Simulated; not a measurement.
## CdSe with Sn replacing Cd: ¹¹⁹Sn Mössbauer parameters

Cell: a supercell of CdSe (wurtzite type, P6_3mc) built from a COD entry, with the ions relaxed around the defect (PBE).

```cif
data_Cd15SnSe16
_symmetry_space_group_name_H-M 'P3m1'
_symmetry_Int_Tables_number 156
_cell_length_a 8.6000
_cell_length_b 8.6000
_cell_length_c 14.0400
_cell_angle_alpha 90.000
_cell_angle_beta 90.000
_cell_angle_gamma 120.000
loop_
_atom_site_label
_atom_site_type_symbol
_atom_site_symmetry_multiplicity
_atom_site_Wyckoff_symbol
_atom_site_fract_x
_atom_site_fract_y
_atom_site_fract_z
Sn Sn 1 a 0.0000 0.0000 0.0206
Cd2 Cd 1 a 0.0000 0.0000 0.4868
Cd3 Cd 3 d 0.0070 0.5035 0.9985
Cd4 Cd 3 d 0.9924 0.4962 0.5054
Cd9 Cd 3 d 0.1730 0.8270 0.2579
Cd10 Cd 3 d 0.1650 0.8350 0.7434
Cd15 Cd 1 c 0.6667 0.3333 0.2466
Cd16 Cd 1 c 0.6667 0.3333 0.7597
Se17 Se 1 a 0.0000 0.0000 0.2277
Se18 Se 1 a 0.0000 0.0000 0.6784
Se19 Se 3 d 0.0020 0.5010 0.1867
Se20 Se 3 d 0.9944 0.4972 0.6917
Se25 Se 3 d 0.1713 0.8287 0.4449
Se26 Se 3 d 0.1678 0.8322 0.9314
Se31 Se 1 c 0.6667 0.3333 0.4345
Se32 Se 1 c 0.6667 0.3333 0.9461
```

One atom of each set is listed.

Level of theory: DFT, r2SCAN, plane waves and PAW, scalar-relativistic, 500 eV cutoff, Γ-centred 3×3×2 k-points, Fermi–Dirac smearing 0.01 eV.

Isomer shifts (against SnO₂) follow from the electron density at the nucleus, δ = α(ρ − ρ₀), with α = 0.093 mm s⁻¹ a₀³ and ρ₀ = 183072.84 a₀⁻³ from a line fitted to 8 measured compounds at this level of theory (rms miss 0.14 mm/s). ΔE_Q = ½eQV_zz(1 + η²/3)^½ with Q = -0.132 b for the 23.9 keV state.

(1) What would the ¹¹⁹Sn spectrum's parameters be?

Answers

(1) 

```
site  atoms          first shell  ρ − ρ₀ (a₀⁻³)  δ (mm/s)  ΔE_Q (mm/s)     η
  Sn      1  4 Se at 2.80–2.91 Å           41.5      3.86         0.33  0.00
```

The shift of Sn is typical of Sn(II).

The defect repeats with the cell of 32 atoms, so it feels its images: sites between two images don't show the values beside a lone defect, and zeros or small values of η there can come from the images' arrangement. The relaxation keeps the site symmetry 3m of the start, so the impurity can move only along its axis; a start off the site could end lower. Without spin–orbit coupling (the program notes it for Sn) the gradients can shift by some per cent, and by up to a factor of two, as the program warns. With these PAW files V_zz is typically within 2 to 3 % of all-electron values, but misses above 10 % occur on Sn. Shifts outside the range of the fitted compounds (-0.5 to 3.2 mm/s for Sn) are extrapolations.

Timing: a run of the calculation behind this (32 atoms in its input) took 3 min of wall time on 4 threads of Arm Neoverse V2, with a peak memory of 5.5 GiB. Launch command: `dft run input.yaml --threads 4 --pin off --max-ram 8192MiB --backend cpu --events-out ev --progress --plain --runs-dir out`. The host was shared, and the program was a development build.
